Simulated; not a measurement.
**SiPdRu5: rattling a relaxed structure**

The structure comes from a generated guess, relaxed at this level; another structure or a mixture of phases may lie lower.

Computed with an electronic-structure code, DFT PBE, scalar-relativistic, plane waves, PAW. Cutoff 420 eV; k points 8×8×6 on the computed 7-atom cell (Γ-centred); Gaussian smearing, width 0.10 eV; no spin polarisation.

The cell below (7 atoms, space group P4/mmm (No. 123)) is relaxed within its symmetry.

```cif
data_structure
_symmetry_space_group_name_H-M 'P 1'
_symmetry_Int_Tables_number 1
_cell_length_a 3.9524
_cell_length_b 3.9524
_cell_length_c 6.4592
_cell_angle_alpha 90.000
_cell_angle_beta 90.000
_cell_angle_gamma 90.000
_cell_volume 100.90
loop_
_atom_site_label
_atom_site_type_symbol
_atom_site_fract_x
_atom_site_fract_y
_atom_site_fract_z
_atom_site_occupancy
Si1 Si 0.00000 0.00000 0.50000 1
Ru1 Ru 0.50000 0.50000 0.00000 1
Ru2 Ru 0.50000 0.00000 0.28455 1
Ru3 Ru 0.00000 0.50000 0.28455 1
Ru4 Ru 0.50000 0.00000 0.71545 1
Ru5 Ru 0.00000 0.50000 0.71545 1
Pd1 Pd 0.00000 0.00000 0.00000 1
```

For the test it was strained at random (σ = 1.5 % a component), the atoms were moved at random (σ = 0.10 Å), and all was relaxed again on a coarse 6×6×4 mesh (in the run’s order of axes) with 0.20 eV smearing, with no symmetry imposed.

Task: What happens?

Result: It returns, within 1 meV/atom of the unmoved cell on that mesh and with the same symmetry when read at 0.1 Å. No instability shows in this cell; modes of other wave vectors, which need another repeat, aren't tested.

Wall-clock times with 7 atoms in the input, where recorded: PBE single point, 26 s; PBE cell relaxation (2 runs), 3.8 to 9.7 min each. They ran on one thread of Intel Xeon at 2.5 GHz (Skylake/Cascade Lake). Launch command: `dft run input.yaml --threads 1 --pin off --max-ram 2560MiB --backend cpu --events-out ev --progress --plain --runs-dir out`. The times give a sense of scale, and aren't a controlled comparison. The hosts were shared, so the times are rough. The program was a development build.
